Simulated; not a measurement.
The elements of this relaxed trial crystal are hidden behind letters.

```
lattice vectors (Å)
   2.9517    0.0000    0.0000
  -1.4758    2.5562    0.0000
   0.0000    0.0000    5.3550
fractional positions
X 0.3333 0.6667 0.2500
X 0.6667 0.3333 0.7500
Z 0.0000 0.0000 0.5000
Z 0.0000 0.0000 0.0000
```

Method: DFT PBE, scalar-relativistic, plane waves, PAW. Cutoff 420 eV, Γ-centred 12×12×8 mesh (4-atom cell), Gaussian smearing of 0.10 eV, no spin polarisation.

| Property | Result |
| --- | --- |
| Space group | P6_3/mmc (No. 194) |
| Conventional cell | a = 2.952 Å, c = 5.355 Å |
| Volume per atom | 10.10 Å³ |
| Density | 14.96 g/cm³ |
| Energy over the elements | −0.07 eV/atom |
| Gap on the 12×12×8 mesh of the 4-atom cell | 0 eV (a metal) |

Energies are uncorrected and count from the elements' standard states at the same level.

Problem. X is a d-block element of period 6 and Z is an s-block element of period 1. Which elements are they?

Solution. X = Ta, Z = H, so the formula is TaH, here in the anti-nickel arsenide type. Density times volume gives a mean mass of 14.96 × 10.10/1.6605 = 91.0 u per atom, and this set has 91.0 u. Among the elements that the hints allow, noble gases aside, only these give it. Ta is surrounded by 6 H at 2.17 Å and 6 Ta at 2.95 Å; H is surrounded by 6 Ta at 2.17 Å.

These runs have no spin–orbit coupling, which can matter for Ta. Symmetry constrained the relaxation, so the result can be a saddle point. Another cell of the same search, in Cccm, lies 100 meV/atom lower, so this cell isn't the stable form at this level.

Timing: 3 of the runs behind this (PBE cell relaxation; inputs of 4 atoms) needed 6.5 to 46 s of wall time each, on one thread of AMD EPYC 7R43 (Zen 3). Launch command: `dft run input.yaml --threads 1 --pin off --max-ram 2560MiB --backend cpu --events-out ev --progress --plain --runs-dir out`. The hosts were shared with other jobs. The program was a development build.
